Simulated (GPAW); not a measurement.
# SiC (Fm-3m) in GPAW: single point with PBE

Aim: the single point of SiC with PBE.

Everything below comes from runs of GPAW 26.7.0. Logs are shortened: lines on timing, memory, paths and dates and some standing lists are left out, and cuts for length are marked. The log counts tension as positive stress, the text compression.

## Step 1: The crystal as given

The structure is cubic, space group Fm-3m (No. 225). Conventional cell: a = 4.835 Å, b = 4.835 Å, c = 4.835 Å, α = 90.00°, β = 90.00°, γ = 90.00°. Si (site symmetry m-3m) has 6 C at 2.42 Å as nearest neighbours. C (site symmetry m-3m) is surrounded by 6 Si at 2.42 Å.

The cell was built by a generator and needn't be a form met in nature.

## Step 2: Single point, PBE

The input, run.py:

```python
from ase.dft.bandgap import bandgap
from ase.io import read, write
from ase.units import GPa
from gpaw import GPAW, PW

atoms = read('POSCAR')

calc = GPAW(mode=PW(650),
            xc='PBE',
            kpts={'size': (8, 8, 8), 'gamma': True},
            occupations={'name': 'fermi-dirac', 'width': 0.05},
            nbands=11,
            maxiter=120,
            txt='gpaw.txt')
atoms.calc = calc
energy = atoms.get_potential_energy()
forces = atoms.get_forces()
stress = atoms.get_stress()
calc.write('gs.gpw')
write('result.traj', atoms)
print(f'Energy: {energy:.6f} eV')
print('Forces (eV/A):')
print(forces.round(4))
print('Stress (GPa):', (stress / GPa).round(3))
print('Fermi level:', round(calc.get_fermi_level(), 4), 'eV')
print(f'Gap: {bandgap(calc)[0]:.4f} eV, direct: {bandgap(calc, direct=True)[0]:.4f} eV')
```

The input, POSCAR:

```
SiC
1.0
    0.0000000000      2.4175119100      2.4175119100
    2.4175119100      0.0000000000      2.4175119100
    2.4175119100      2.4175119100      0.0000000000
Si C
1 1
Direct
    0.0000000000      0.0000000000      0.0000000000
    0.5000000000      0.5000000000      0.5000000000
```

Potentials or basis: GPAW PAW data sets (gpaw-data 1.2.1), pw.

The run is started by

```bash
OMP_NUM_THREADS=1 python run.py
```

gpaw.txt:

```text
__  _  _
 | _ |_)|_||  |
 |__||  | ||/\| - 26.7.0

Input parameters:
  mode=PW(ecut=650.0),
  kpts=MonkhorstPack(size=(8, 8, 8), gamma=True),
  maxiter=120,
  nbands=11,
  occupations=Occupations(name='fermi-dirac', width=0.05),
  xc=XC(name='PBE')

Diagonalizing LCAO Hamiltonian
Converting LCAO to pw mode

               C

       Si

Atoms  # Å, Bohr magnetons
|   | symbol |        x |        y |        z |    initial magnetic moments |
|---|--------|----------|----------|----------|-----------------------------|
| 0 |     Si | 0.000000 | 0.000000 | 0.000000 | ( 0.0000,  0.0000,  0.0000) |
| 1 |      C | 2.417512 | 2.417512 | 2.417512 | ( 0.0000,  0.0000,  0.0000) |

Unit cell  # Å
| periodic |        x |        y |        z |  lengths |    angles |
|----------|----------|----------|----------|----------|-----------|
|      yes | 0.000000 | 2.417512 | 2.417512 | 3.418878 | 60.000000 |
|      yes | 2.417512 | 0.000000 | 2.417512 | 3.418878 | 60.000000 |
|      yes | 2.417512 | 2.417512 | 0.000000 | 3.418878 | 60.000000 |

Number of symmetries: 48
Symmetry operations  # r_c * U_cc + t_c -> r_c
|    | kind |            matrix            |
|----|------|------------------------------|
|  0 |  σ   |  1, 0, 0,  1, 0,-1,  1,-1, 0 |
|  1 |  C2  |  1, 0, 0,  1,-1, 0,  1, 0,-1 |
|  2 |  E   |  1, 0, 0,  0, 1, 0,  0, 0, 1 |
|  3 |  σ   |  1, 0, 0,  0, 0, 1,  0, 1, 0 |
|  4 |  C4  |  1, 0,-1,  1, 0, 0,  1,-1, 0 |
|  5 |  S6  |  1, 0,-1,  1,-1, 0,  1, 0, 0 |
|  6 |  σ   |  1, 0,-1,  0, 1,-1,  0, 0,-1 |
|  7 |  C3  |  1, 0,-1,  0, 0,-1,  0, 1,-1 |
|  8 |  S6  |  1,-1, 0,  1, 0, 0,  1, 0,-1 |
|  9 |  C4  |  1,-1, 0,  1, 0,-1,  1, 0, 0 |
| 10 |  C3  |  1,-1, 0,  0,-1, 1,  0,-1, 0 |
| 11 |  σ   |  1,-1, 0,  0,-1, 0,  0,-1, 1 |
| 12 |  σ   |  0, 1, 0,  1, 0, 0,  0, 0, 1 |
| 13 |  C4  |  0, 1, 0,  0, 1,-1, -1, 1, 0 |
| 14 |  C3  |  0, 1, 0,  0, 0, 1,  1, 0, 0 |
| 15 |  S6  |  0, 1, 0, -1, 1, 0,  0, 1,-1 |
| 16 |  C2  |  0, 1,-1,  1, 0,-1,  0, 0,-1 |
| 17 |  σ   |  0, 1,-1,  0, 1, 0, -1, 1, 0 |
| 18 |  S4  |  0, 1,-1,  0, 0,-1,  1, 0,-1 |
| 19 |  C4  |  0, 1,-1, -1, 1, 0,  0, 1, 0 |
| 20 |  C3  |  0, 0, 1,  1, 0, 0,  0, 1, 0 |
| 21 |  σ   |  0, 0, 1,  0, 1, 0,  1, 0, 0 |
| 22 |  S6  |  0, 0, 1,  0,-1, 1, -1, 0, 1 |
| 23 |  C4  |  0, 0, 1, -1, 0, 1,  0,-1, 1 |
| 24 |  S4  |  0, 0,-1,  1, 0,-1,  0, 1,-1 |
| 25 |  C3  |  0, 0,-1,  0, 1,-1,  1, 0,-1 |
| 26 |  C2  |  0, 0,-1,  0,-1, 0, -1, 0, 0 |
| 27 |  S6  |  0, 0,-1, -1, 0, 0,  0,-1, 0 |
| 28 |  S4  |  0,-1, 1,  1,-1, 0,  0,-1, 0 |
| 29 |  C4  |  0,-1, 1,  0, 0, 1, -1, 0, 1 |
| 30 |  C2  |  0,-1, 1,  0,-1, 0,  1,-1, 0 |
| 31 |  σ   |  0,-1, 1, -1, 0, 1,  0, 0, 1 |
| 32 |  C3  |  0,-1, 0,  1,-1, 0,  0,-1, 1 |
| 33 |  S6  |  0,-1, 0,  0, 0,-1, -1, 0, 0 |
| 34 |  S4  |  0,-1, 0,  0,-1, 1,  1,-1, 0 |
| 35 |  C2  |  0,-1, 0, -1, 0, 0,  0, 0,-1 |
| 36 |  C2  | -1, 1, 0,  0, 1, 0,  0, 1,-1 |
| 37 |  S6  | -1, 1, 0,  0, 1,-1,  0, 1, 0 |
| 38 |  S4  | -1, 1, 0, -1, 0, 1, -1, 0, 0 |
| 39 |  C3  | -1, 1, 0, -1, 0, 0, -1, 0, 1 |
| 40 |  S6  | -1, 0, 1,  0, 0, 1,  0,-1, 1 |
| 41 |  C2  | -1, 0, 1,  0,-1, 1,  0, 0, 1 |
| 42 |  C3  | -1, 0, 1, -1, 1, 0, -1, 0, 0 |
| 43 |  S4  | -1, 0, 1, -1, 0, 0, -1, 1, 0 |
| 44 |  C2  | -1, 0, 0,  0, 0,-1,  0,-1, 0 |
| 45 |  i   | -1, 0, 0,  0,-1, 0,  0, 0,-1 |
| 46 |  σ   | -1, 0, 0, -1, 1, 0, -1, 0, 1 |
| 47 |  C2  | -1, 0, 0, -1, 0, 1, -1, 1, 0 |

BZ-sampling:
  Number of BZ points: 512
  Number of IBZ points: 29

  Monkhorst-Pack size: [8, 8, 8]
  Monkhorst-Pack shift: [0.0625, 0.0625, 0.0625]

K-points  # in reciprocal-cell coordinates
|     |                                coordinates |     weight |
|-----|--------------------------------------------|------------|
|   0 | (  0.00000000,   0.00000000,   0.00000000) | 0.00195312 |
|   1 | (  0.12500000,   0.12500000,   0.00000000) | 0.01171875 |
|   2 | (  0.12500000,   0.12500000,   0.12500000) | 0.01562500 |
|   3 | (  0.25000000,   0.12500000,   0.12500000) | 0.02343750 |
|   4 | (  0.25000000,   0.25000000,   0.00000000) | 0.01171875 |
|   5 | (  0.25000000,   0.25000000,   0.12500000) | 0.04687500 |
|   6 | (  0.25000000,   0.25000000,   0.25000000) | 0.01562500 |
|   7 | (  0.37500000,   0.25000000,  -0.37500000) | 0.04687500 |
|   8 | (  0.37500000,   0.25000000,   0.12500000) | 0.04687500 |
|   9 | (  0.37500000,   0.25000000,   0.25000000) | 0.04687500 |
| ... |                                            |            |
|  28 | (  0.50000000,   0.50000000,   0.50000000) | 0.00781250 |

Plane wave coefficients: 1090
Cutoff: 650.0 eV

Spin-components: 1 (collinear spins)
Bands:           11
Projectors:      10
Spin-degeneracy: 2
Datatype:        complex128

Parallelization:
  kpt:    1
  domain: 1
  band:   1

Density:
  Valence electrons: 8.0
  Components: 1
  Grid points: [21 21 21]
  Charge: 0.0  # |e|

Potential:
  Grid points: [21 21 21]

species:
  Si:
    name:    Silicon
    Z:       14.0
    valence: 4
    core:    10
    charge:  0.0  # [|e|]
    compensation charges:
      type: gauss
      rc: 0.33  # [Å]
      lmax: 2
    cutoffs:
      filter: 1.86  # [Å]
      core: 2.06  # [Å]
    projectors
    | kind |    occ | energy [eV] | rcut [Å] |
    |------|--------|-------------|----------|
    |   3s |  2.000 |     -10.812 |    1.058 |
    |   3p |  2.000 |      -4.081 |    1.058 |
    |    s |        |      16.399 |    1.058 |
    |    p |        |      23.130 |    1.058 |
    |    d |        |       0.000 |    1.058 |

    Using partial waves for Si as LCAO basis

  C:
    name:    Carbon
    Z:       6.0
    valence: 4
    core:    2
    charge:  0.0  # [|e|]
    compensation charges:
      type: gauss
      rc: 0.20  # [Å]
      lmax: 2
    cutoffs:
      filter: 1.14  # [Å]
      core: 1.14  # [Å]
    projectors
    | kind |    occ | energy [eV] | rcut [Å] |
    |------|--------|-------------|----------|
    |   2s |  2.000 |     -13.751 |    0.635 |
    |   2p |  2.000 |      -5.284 |    0.635 |
    |    s |        |      13.461 |    0.635 |
    |    p |        |      21.927 |    0.635 |
    |    d |        |       0.000 |    0.635 |

    Using partial waves for C as LCAO basis

Reference energy: -8913.972366  # eV

eigensolver:
  PPCG
  Converge bands: occupied
  niter=2

density mixing:
  MSR1-Mixer
  Pratt-step length: 0.05
  Maximum mixing coefficient: 0.75
  Old densities: 10
  SVD Regularization: 0.005
  Good broyden scale: 1.0
  Trust region scale: 1.0
  Backstep threshold: 4.0
  History deletion threshold: 6.0
  Fourier metric: weight=20.0, sigma=0.015

occupation numbers:
  Fermi-Dirac:
    width: 0.0500  # eV

poisson solver:
  ecut: 5200.0  # eV

xc functional:
  name: PBE with 2 nearest neighbor stencil

convergence criteria:
- Maximum [total energy] change in last 3 cyles: 0.0005 eV / valence electron
- Maximum integral of absolute [dens]ity change: 0.0001 electrons / valence electron
- Maximum integral of absolute [eigenst]ate change: 4e-08 eV^2 / valence electron
maximum number of iterations: 120

SCF iterations
|iter     | |      energy | eigst |  dens |
|---------|-|-------------|-------|-------|
|iter:   1| |  -11.847823 | -0.29 |       |
|iter:   2| |  -11.663221 | -2.71 | -0.71 |
|iter:   3| |  -11.270092 | -1.74 | -0.78 |
|iter:   4| |  -11.269239 | -3.06 | -1.46 |
|iter:   5| |  -11.271147c| -3.71 | -1.67 |
|iter:   6| |  -11.271151c| -5.29 | -2.62 |
|iter:   7| |  -11.271157c| -6.30 | -3.13 |
|iter:   8| |  -11.271156c| -8.15c| -4.05c|

Converged in 8 steps
Energy contributions relative to reference atoms: (reference = -8913.972366)

Energy contributions:
  Kinetic:         -14.585426
  Coulomb:          11.177640
  Zero:              0.015352
  External:          0.000000
  Xc:               -7.873385
  Entropy:          -0.010674
  Spinorbit:         0.000000
  ----------------------------
  Free energy:     -11.276493
  Extrapolated:    -11.271156

dipole moment: (-10.562997, -10.562997, -10.562997)  # |e|*Ang

Fermi level: 5.551
Eigenvalues  # (at kpt = [0.000, 0.000, 0.000])
| band index |      eig [eV] | occ [0-2] |
|------------|---------------|-----------|
|          0 |        -7.587 |     2.000 |
|          1 |         5.689 |     0.119 |
|          2 |         5.689 |     0.119 |
|          3 |         5.689 |     0.119 |
|          4 |         5.831 |     0.007 |
|          5 |        13.172 |     0.000 |
|          6 |        13.172 |     0.000 |
|          7 |        13.172 |     0.000 |
|          8 |        14.359 |     0.000 |
|        ... |               |           |
|         10 |        14.359 |     0.000 |

No gap
No difference between direct/indirect transitions

Forces  # eV/Ang
|        x |       y |       z |
|----------|---------|---------|
| -0.00000 | 0.00000 | 0.00000 |  # Si   0
|  0.00000 | 0.00000 | 0.00000 |  # C    1

Stress tensor  # eV/Ang^3
|        x |        y |        z |
|----------|----------|----------|
| 0.234615 | 0.000000 | 0.000000 |
| 0.000000 | 0.234615 | 0.000000 |
| 0.000000 | 0.000000 | 0.234615 |

# Writing to gs.gpw (mode='')
```

stdout:

```text
Energy: -11.271156 eV
Forces (eV/A):
[[-0.  0.  0.]
 [ 0.  0.  0.]]
Stress (GPa): [37.589 37.589 37.589  0.     0.     0.   ]
Fermi level: 5.551 eV
Gap: 0.0000 eV, direct: 0.0000 eV
```

It took 6.9 s on 1 thread of Arm Neoverse V2, shared host; peak memory 0.14 GiB.

What came out:

- Free energy: -11.2765 eV
- Pressure: -37.6 GPa
- Band gap on the k mesh: none (metal or under the smearing width)

Caveat: the cutoff is short for stress and forces, so pressures can be off by a GPa or more; the pressure on the cell as given is tens of GPa.
